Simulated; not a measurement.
Computed with DFT PBE, scalar-relativistic, plane waves, PAW. Each cell gets a short relaxation within its symmetry: 420 eV, a coarse mesh through Γ, smearing of 0.2 eV, at most 16 steps to 0.08 eV/Å and 0.8 GPa. No spin polarisation. Energies are free energies per atom, good to about 0.1 eV/atom between metallic cells, end volumes are rough, and groups of ends are read at 0.1 Å.

Two unrelaxed guesses for NbAl4F3:

A.

```
Al Nb F
1.0
     1.55000    0.89489   13.00000
    -1.55000    0.89489   13.00000
     0.00000   -1.78979   13.00000
Al Nb F
4 1 3
Direct
  0.13160 0.13160 0.13160
  0.86840 0.86840 0.86840
  0.39480 0.39480 0.39480
  0.60520 0.60520 0.60520
  0.00000 0.00000 0.00000
  0.76340 0.76340 0.76340
  0.23660 0.23660 0.23660
  0.50000 0.50000 0.50000
```

B.

```
Al Nb F
1.0
    -3.22496    3.22496    3.22496
     3.22496   -3.22496    3.22496
     3.22496    3.22496   -3.22496
Al Nb F
4 1 3
Direct
  0.50000 0.50000 0.50000
  0.00000 0.00000 0.50000
  0.00000 0.50000 0.00000
  0.50000 0.00000 0.00000
  0.00000 0.00000 0.00000
  0.00000 0.50000 0.50000
  0.50000 0.00000 0.50000
  0.50000 0.50000 0.00000
```

Question: Does the order of the two change on relaxation?

Answer: As given, B is lower by 0.20 eV/atom. Relaxed, A is lower by 0.47 eV/atom, so the order turns round. A goes from R-3m at 13.5 Å³/atom to R-3m at 15.8 Å³/atom and gains 0.69 eV/atom. B goes from Im-3m at 16.8 Å³/atom to Im-3m at 15.8 Å³/atom and gains 0.02 eV/atom. The closest pair in A goes from Al–F at 2.25 Å to Al–F at 2.10 Å. The closest pair in B goes from Al–F and Nb–Al at 2.79 Å to Al–F and Nb–Al at 2.74 Å. At the end: counting F atoms around Al and Nb (those within 1.25 times the shortest such distance or 1.15 times the sum of covalent radii, 1.27 where that leaves under three; a plus sign parts nearer from farther groups; the shortest distance is added where it exceeds 1.18 times the sum of covalent radii; a slash parts the counts of unlike sites), A has Nb 6+6 from 3.9 Å, Al 3/3 from 2.5 Å and B has Nb 6 from 3.2 Å, Al 6 from 2.7 Å. The lowest end among all the guesses of this search lies 0.22 eV/atom under the better of the two.

Weakly bound directions are ill-defined at this level, which has no dispersion term (R-3m), and this can change margins and order among such cells.

Cost: of two of the runs behind this (PBE cell relaxation; inputs of 8 atoms), the shorter took 9.5 s of wall time and the longer 2.4 min, on one thread of Arm Neoverse V1. Launch command: `dft run input.yaml --threads 1 --pin off --max-ram 2560MiB --backend cpu --events-out ev --progress --plain --runs-dir out`. The hosts were shared with other jobs. The program was a development build.
